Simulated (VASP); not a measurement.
# Al9Ni9H2 in VASP: relaxation of the atoms with PBE

Aim: the relaxation of the atoms of Al9Ni9H2 with PBE.

Program: VASP 6.6.1. These are calculated values, not measurements. Logs are shortened: lines on timing, memory, paths and dates and some standing lists are left out, and cuts for length are marked.

## 1. The slab as given

The cell holds a slab with vacuum, 20 atoms: a = 2.887 Å, b = 4.083 Å, c = 32.331 Å, α = 90.00°, β = 90.00°, γ = 90.00°.

## 2. Relaxation of the atoms, PBE, collinear spin, ferromagnetic start

INCAR reads:

```
PREC = Accurate
ENCUT = 400
EDIFF = 1E-6
ISMEAR = 0
SIGMA = 0.1
LREAL = False
LASPH = True
NELM = 100
ALGO = Normal
ISIF = 2
LWAVE = False
LCHARG = False
ISPIN = 2
MAGMOM = 1 1 1 1 1 1 1 1 1 0 0 0 0 0 0 0 0 0 0 0
LORBIT = 11
LMAXMIX = 4
GGA = PE
IBRION = 2
NSW = 40
EDIFFG = -0.01
KPAR = 2
```

KPOINTS reads:

```
Automatic mesh
0
Gamma
  14 10 1
```

POSCAR reads:

```
Al9Ni9H2
1.0
    2.8870000000      0.0000000000      0.0000000000
    0.0000000000      4.0828345546      0.0000000000
    0.0000000000      0.0000000000     32.3313382183
Ni Al H
9 9 2
Direct
    0.0000000000      0.0000000000      0.2474379485
    0.0000000000      0.5000000000      0.3105784614
    0.0000000000      0.0000000000      0.3737189742
    0.0000000000      0.5000000000      0.4368594871
    0.0000000000      0.0000000000      0.5000000000
    0.0000000000      0.5000000000      0.5631405129
    0.0000000000      0.0000000000      0.6262810258
    0.0000000000      0.5000000000      0.6894215386
    0.0000000000      0.0000000000      0.7525620515
    0.5000000000      0.5000000000      0.2474379485
    0.5000000000      0.0000000000      0.3105784614
    0.5000000000      0.5000000000      0.3737189742
    0.5000000000      0.0000000000      0.4368594871
    0.5000000000      0.5000000000      0.5000000000
    0.5000000000      0.0000000000      0.5631405129
    0.5000000000      0.5000000000      0.6262810258
    0.5000000000      0.0000000000      0.6894215386
    0.5000000000      0.5000000000      0.7525620515
    0.5000000000      0.0000000000      0.7803988207
    0.5000000000      0.0000000000      0.2196011793
```

Potentials or basis: VASP PAW PBE potentials, release 64 (Ni, Al, H).

Started as:

```bash
cat potpaw_PBE.64/Ni/POTCAR potpaw_PBE.64/Al/POTCAR potpaw_PBE.64/H/POTCAR > POTCAR
mpirun -np 2 vasp_std > vasp.out
```

OUTCAR:

```text
PREC = Accurate
   ENCUT = 400
   EDIFF = 1E-6
   ISMEAR = 0
   LREAL = False
   LASPH = True
   NELM = 100
   ISIF = 2
   ISPIN = 2
   LORBIT = 11
   GGA = PE
   IBRION = 2
   NSW = 40
   EDIFFG = -0.01

 ion  position               nearest neighbor table
   1  0.000  0.000  0.247-  20 1.70  20 1.70  10 2.50  10 2.50  10 2.50  10 2.50  11 2.50  11 2.50
                             2 2.89   2 2.89
   2  0.000  0.500  0.311-  12 2.50  12 2.50  11 2.50  11 2.50  11 2.50  11 2.50  10 2.50  10 2.50
                             3 2.89   3 2.89   1 2.89   1 2.89
   3  0.000  0.000  0.374-  11 2.50  11 2.50  12 2.50  12 2.50  12 2.50  12 2.50  13 2.50  13 2.50
                             2 2.89   2 2.89   4 2.89   4 2.89
   4  0.000  0.500  0.437-  13 2.50  13 2.50  13 2.50  13 2.50  12 2.50  14 2.50  14 2.50  12 2.50
                             3 2.89   3 2.89   5 2.89   5 2.89
   5  0.000  0.000  0.500-  14 2.50  14 2.50  14 2.50  14 2.50  13 2.50  15 2.50  15 2.50  13 2.50
                             4 2.89   4 2.89   6 2.89   6 2.89
   6  0.000  0.500  0.563-  15 2.50  15 2.50  15 2.50  15 2.50  14 2.50  16 2.50  16 2.50  14 2.50
                             5 2.89   5 2.89   7 2.89   7 2.89
   7  0.000  0.000  0.626-  17 2.50  17 2.50  16 2.50  16 2.50  16 2.50  16 2.50  15 2.50  15 2.50
                             8 2.89   8 2.89   6 2.89   6 2.89
   8  0.000  0.500  0.689-  16 2.50  16 2.50  17 2.50  17 2.50  17 2.50  17 2.50  18 2.50  18 2.50
                             7 2.89   7 2.89   9 2.89   9 2.89
   9  0.000  0.000  0.753-  19 1.70  19 1.70  18 2.50  18 2.50  18 2.50  18 2.50  17 2.50  17 2.50
[... 4 lines left out ...]
                            12 2.89  12 2.89  10 2.89  10 2.89
  12  0.500  0.500  0.374-   2 2.50   2 2.50   3 2.50   3 2.50   3 2.50   3 2.50   4 2.50   4 2.50
                            11 2.89  11 2.89  13 2.89  13 2.89
  13  0.500  0.000  0.437-   4 2.50   4 2.50   4 2.50   4 2.50   3 2.50   5 2.50   5 2.50   3 2.50
                            14 2.89  12 2.89  12 2.89  14 2.89
  14  0.500  0.500  0.500-   5 2.50   5 2.50   5 2.50   5 2.50   4 2.50   6 2.50   6 2.50   4 2.50
                            15 2.89  13 2.89  13 2.89  15 2.89
  15  0.500  0.000  0.563-   6 2.50   6 2.50   6 2.50   6 2.50   5 2.50   7 2.50   7 2.50   5 2.50
                            16 2.89  14 2.89  14 2.89  16 2.89
  16  0.500  0.500  0.626-   8 2.50   8 2.50   7 2.50   7 2.50   7 2.50   7 2.50   6 2.50   6 2.50
                            17 2.89  17 2.89  15 2.89  15 2.89
  17  0.500  0.000  0.689-   7 2.50   7 2.50   8 2.50   8 2.50   8 2.50   8 2.50   9 2.50   9 2.50
                            16 2.89  16 2.89  18 2.89  18 2.89
  18  0.500  0.500  0.753-   9 2.50   9 2.50   9 2.50   9 2.50   8 2.50   8 2.50  17 2.89  17 2.89

  19  0.500  0.000  0.780-   9 1.70   9 1.70
  20  0.500  0.000  0.220-   1 1.70   1 1.70

  LATTYP: Found a simple orthorhombic cell.
 ALAT       =     2.8870000000
 B/A-ratio  =     1.4142135624
 C/A-ratio  =    11.1989394591

  Lattice vectors:

 A1 = (   2.8870000000,   0.0000000000,   0.0000000000)
 A2 = (   0.0000000000,   4.0828345546,   0.0000000000)
 A3 = (   0.0000000000,   0.0000000000,  32.3313382183)

Analysis of symmetry for initial positions (statically):
=====================================================================
 Subroutine PRICEL returns:
 Original cell was already a primitive cell.

 Routine SETGRP: Setting up the symmetry group for a
 simple orthorhombic supercell.

 Subroutine GETGRP returns: Found  8 space group operations
 (whereof  8 operations were pure point group operations)
 out of a pool of  8 trial point group operations.

The static configuration has the point symmetry D_2h.

Analysis of symmetry for dynamics (positions and initial velocities):
=====================================================================
 Subroutine PRICEL returns:
 Original cell was already a primitive cell.

 Routine SETGRP: Setting up the symmetry group for a
 simple orthorhombic supercell.

 Subroutine GETGRP returns: Found  8 space group operations
 (whereof  8 operations were pure point group operations)
 out of a pool of  8 trial point group operations.

The dynamic configuration has the point symmetry D_2h.

Analysis of structural, dynamic, and magnetic symmetry:
=====================================================================
 Subroutine PRICEL returns:
 Original cell was already a primitive cell.

 Routine SETGRP: Setting up the symmetry group for a
 simple orthorhombic supercell.

 Subroutine GETGRP returns: Found  8 space group operations
[... 151 lines left out ...]
   NUPDOWN=      -1.0000    fix difference up-down
   EMIN   =  10.00;   EMAX   =-10.00  energy-range for DOS
   EFERMI =   0.00;   METHOD = LEGACY
   ISMEAR =     0;   SIGMA  =   0.10  broadening in eV -4-tet -1-fermi 0-gaus
   EFERMI_NEDOS =   21; number of points for ismear=-14 and -15
   IALGO  =     38    algorithm
   IMIX   =      4    mixing-type and parameters
     AMIX     =   0.40;   BMIX     =  1.00
     AMIX_MAG =   1.60;   BMIX_MAG =  1.00
  volume/ion in A,a.u.               =      19.05       128.59
  Fermi-wavevector in a.u.,A,eV,Ry     =   1.110656  2.098836 16.783572  1.233558
  Thomas-Fermi vector in A             =   2.247211
   LORBIT       =     11    0 simple, 1 ext, 2 COOP (PROOUT), +10 PAW based schemes
   GGA     = PE    functional components
   LHFCALC =     F    Hartree Fock is set to
   AEXX    =    0.0000 exact exchange contribution
   IVDW    =     0    specifies the selected vdW correction
   LEPSILON=     F    determine dielectric tensor
   LRPA    =     F    only Hartree local field effects (RPA)
 conjugate gradient relaxation of ions
 spin polarized calculation
 Gauss-broadening in eV      SIGMA  =   0.10
  energy-cutoff  :      400.00
  volume of cell :      381.09
 maximum number of plane-waves:      6970
 NGX is ok and might be reduce to    20
   NGX =  9   NGY = 13   NGZ =105

--------------------------------------- Ionic step        1  -------------------------------------------

 number of electron     119.0000037 magnetization       0.0000214

 number of electron     119.0000037 magnetization      -0.0000031

 Free energy of the ion-electron system (eV)
  ---------------------------------------------------
  ext. energy  EPLUGINS =         0.00000000
  ---------------------------------------------------
  free energy    TOTEN  =       -99.90294073 eV

  energy without entropy =      -99.86210385  energy(sigma->0) =      -99.88252229

------------------------ aborting loop because EDIFF is reached ----------------------------------------

  FORCE on cell =-STRESS in cart. coord.  units (eV):
  Direction    XX          YY          ZZ          XY          YZ          ZX
  --------------------------------------------------------------------------------------
  -------------------------------------------------------------------------------------
  Total       -4.0835718     -1.9725837      1.0475700     -0.0000000      0.0000000      0.0000000
  in kB      -17.1679535     -8.2930403      4.4041427     -0.0000000      0.0000000      0.0000000
  external PRESSURE =      -7.0189504 kB  Pullay stress =       0.0000000 kB
[... 143 lines left out ...]
  FREE ENERGIE OF THE ION-ELECTRON SYSTEM (eV)
  ---------------------------------------------------
  free  energy   TOTEN  =       -99.9227980187 eV

  energy  without entropy=      -99.8822015249  energy(sigma->0) =      -99.90249977

[... ionic steps 4 to 13 ...]

--------------------------------------- Ionic step       14  -------------------------------------------

 number of electron     119.0000035 magnetization      -0.0000003

------------------------ aborting loop because EDIFF is reached ----------------------------------------
[... 103 lines left out ...]
--------------------------------------- Ionic step       16  -------------------------------------------

 number of electron     119.0000036 magnetization      -0.0000001

 Free energy of the ion-electron system (eV)
  ---------------------------------------------------
  ext. energy  EPLUGINS =         0.00000000
  ---------------------------------------------------
  free energy    TOTEN  =       -99.93016225 eV

  energy without entropy =      -99.88896599  energy(sigma->0) =      -99.90956412

 E-fermi :   3.9498     XC(G=0):  -7.5823

 val. band max:        3.9437561930   @ k =   0.3571   0.2000   0.0000
 cond. band min:       3.9523599336   @ k =   0.0714   0.4000   0.0000
 fundamental gap:      0.0086037406
 Fermi energy:         3.9498159942

 spin component 1

 k-point     1 :       0.0000    0.0000    0.0000
  band No.  band energies     occupation
      1      -7.0228      1.00000
      2      -6.7961      1.00000
      3      -6.4134      1.00000
      4      -5.8433      1.00000
      5      -5.1263      1.00000
      6      -4.2519      1.00000
[... 1765 lines left out ...]
     70       6.7747      0.00000
     71       6.8764      0.00000

 [... further k-points ...]

 spin component 2

 k-point     1 :       0.0000    0.0000    0.0000
  band No.  band energies     occupation
      1      -7.0228      1.00000
      2      -6.7961      1.00000
      3      -6.4134      1.00000
      4      -5.8433      1.00000
      5      -5.1263      1.00000
      6      -4.2519      1.00000
[... 1765 lines left out ...]
     70       6.7747      0.00000
     71       6.8764      0.00000

 [... further k-points ...]

 [bands above 71 left out]

------------------------ aborting loop because EDIFF is reached ----------------------------------------

  FORCE on cell =-STRESS in cart. coord.  units (eV):
  Direction    XX          YY          ZZ          XY          YZ          ZX
  --------------------------------------------------------------------------------------
  -------------------------------------------------------------------------------------
  Total       -4.8889646     -2.4820280     -0.4962705      0.0000000      0.0000000      0.0000000
  in kB      -20.5539470    -10.4348212     -2.0863964      0.0000000      0.0000000      0.0000000
  external PRESSURE =     -11.0250548 kB  Pullay stress =       0.0000000 kB
[... 35 lines left out ...]
  FREE ENERGIE OF THE ION-ELECTRON SYSTEM (eV)
  ---------------------------------------------------
  free  energy   TOTEN  =       -99.9301622537 eV

  energy  without entropy=      -99.8889659859  energy(sigma->0) =      -99.90956412

 reached required accuracy - stopping structural energy minimisation

 total charge

# of ion       s       p       d       tot
------------------------------------------
    1        0.446   0.517   8.475   9.438
    2        0.467   0.516   8.458   9.441
    3        0.476   0.505   8.475   9.456
    4        0.470   0.505   8.464   9.440
    5        0.472   0.510   8.465   9.446
    6        0.470   0.505   8.464   9.440
[... 12 lines left out ...]
   19        0.494   0.019   0.000   0.513
   20        0.494   0.019   0.000   0.513
--------------------------------------------------
tot          8.644   8.242  76.209  93.094

 magnetization (x)

# of ion       s       p       d       tot
------------------------------------------
    1       -0.000  -0.000   0.000  -0.000
    2        0.000  -0.000  -0.000  -0.000
    3        0.000   0.000  -0.000  -0.000
    4        0.000  -0.000   0.000   0.000
    5       -0.000  -0.000   0.000  -0.000
    6        0.000  -0.000   0.000   0.000
[... 12 lines left out ...]
   19       -0.000   0.000   0.000  -0.000
   20       -0.000   0.000   0.000  -0.000
--------------------------------------------------
tot          0.000  -0.000   0.000   0.000
```

It took 2.8 h on 2 MPI ranks of AMD EPYC 9R45 (Zen 5), shared host; peak memory 1.3 GiB.

Results:

| Item | Value |
| --- | --- |
| Free energy | -99.9302 eV |
| Energy gained by relaxing | 1.4 meV/atom |
| Ionic steps | 16 |
| Largest force after relaxing | 0.005 eV/Å |
| Band gap on the k mesh | none (metal or under the smearing width) |
| Net moment | 0.00 μB per cell |
| Valence electrons inside the program's atomic spheres | Ni 9.44, 9.46, 9.45; Al 0.76, 0.79, 0.80; H 0.51 |

Forces on the atoms (eV/Å):
```
Ni   0.000  0.000 -0.003
Ni   0.000  0.000  0.002
Ni   0.000  0.000  0.003
Ni   0.000  0.000  0.004
Ni   0.000  0.000  0.000
Ni   0.000  0.000 -0.004
Ni   0.000  0.000 -0.003
Ni   0.000  0.000 -0.002
Ni   0.000  0.000  0.003
Al   0.000  0.000  0.004
Al   0.000  0.000 -0.001
Al   0.000  0.000  0.000
Al   0.000  0.000  0.002
Al   0.000  0.000  0.000
Al   0.000  0.000 -0.002
Al   0.000  0.000  0.000
Al   0.000  0.000  0.001
Al   0.000  0.000 -0.004
H    0.000  0.000  0.005
H    0.000  0.000 -0.005
```

Step by step:
```
step  energy change (eV)  largest force (eV/Å)  pressure (GPa)
   1              0.0000                0.2750           -0.70
   2             -0.0117                0.1859           -0.71
   3             -0.0199                0.0833           -0.72
   4             -0.0227                0.0654           -0.75
   5             -0.0241                0.0474           -0.78
   6             -0.0249                0.0311           -0.82
   7             -0.0252                0.0304           -0.86
   8             -0.0252                0.0241           -0.87
   9             -0.0256                0.0167           -0.87
  10             -0.0257                0.0325           -0.89
  11             -0.0260                0.0300           -0.89
  12             -0.0265                0.0212           -0.95
  13             -0.0269                0.0254           -1.03
  14             -0.0271                0.0125           -1.07
  15             -0.0272                0.0120           -1.10
  16             -0.0272                0.0054           -1.10
```

Final structure:
```yaml
crystal:
  lattice:
    - [2.88700, 0.00000, 0.00000]
    - [0.00000, 4.08283, 0.00000]
    - [0.00000, 0.00000, 32.33134]
  atoms:
    - { symbol: Ni, position: [0.00000, 0.00000, 0.24657] }
    - { symbol: Ni, position: [0.00000, 0.50000, 0.30820] }
    - { symbol: Ni, position: [0.00000, 0.00000, 0.37412] }
    - { symbol: Ni, position: [0.00000, 0.50000, 0.43658] }
    - { symbol: Ni, position: [0.00000, 0.00000, 0.50000] }
    - { symbol: Ni, position: [0.00000, 0.50000, 0.56342] }
    - { symbol: Ni, position: [0.00000, 0.00000, 0.62588] }
    - { symbol: Ni, position: [0.00000, 0.50000, 0.69180] }
    - { symbol: Ni, position: [0.00000, 0.00000, 0.75343] }
    - { symbol: Al, position: [0.50000, 0.50000, 0.24614] }
    - { symbol: Al, position: [0.50000, 0.00000, 0.31077] }
    - { symbol: Al, position: [0.50000, 0.50000, 0.37269] }
    - { symbol: Al, position: [0.50000, 0.00000, 0.43677] }
    - { symbol: Al, position: [0.50000, 0.50000, 0.50000] }
    - { symbol: Al, position: [0.50000, 0.00000, 0.56323] }
    - { symbol: Al, position: [0.50000, 0.50000, 0.62731] }
    - { symbol: Al, position: [0.50000, 0.00000, 0.68923] }
    - { symbol: Al, position: [0.50000, 0.50000, 0.75386] }
    - { symbol: H, position: [0.50000, 0.00000, 0.78182] }
    - { symbol: H, position: [0.50000, 0.00000, 0.21818] }
```

Levels at points of the mesh, in eV from the Fermi level:
Spin up:
```csv
k point,band 56,band 57,band 58,band 59,band 60,band 61,band 62,band 63,band 64,band 65
"(0.00, 0.00, 0.00)",-1.52,-0.82,-0.44,0.09,0.85,1.66,1.74,1.92,1.95,2.04
"(0.50, 0.00, 0.00)",-0.56,-0.46,-0.38,-0.13,0.41,0.72,1.40,1.91,2.23,2.34
"(0.00, 0.50, 0.00)",-1.43,-0.61,-0.58,-0.47,-0.46,-0.11,-0.03,0.62,0.70,1.08
"(0.50, 0.50, 0.00)",-1.04,-0.91,-0.83,-0.78,-0.65,-0.64,-0.56,-0.56,1.32,1.41
```
Spin down:
| k point | band 58 | band 59 | band 60 | band 61 | band 62 | band 63 |
| --- | --- | --- | --- | --- | --- | --- |
| (0.00, 0.00, 0.00) | -0.44 | 0.09 | 0.85 | 1.66 | 1.74 | 1.92 |
| (0.50, 0.00, 0.00) | -0.38 | -0.13 | 0.41 | 0.72 | 1.40 | 1.91 |
| (0.00, 0.50, 0.00) | -0.58 | -0.47 | -0.46 | -0.11 | -0.03 | 0.62 |
| (0.50, 0.50, 0.00) | -0.83 | -0.78 | -0.65 | -0.64 | -0.56 | -0.56 |
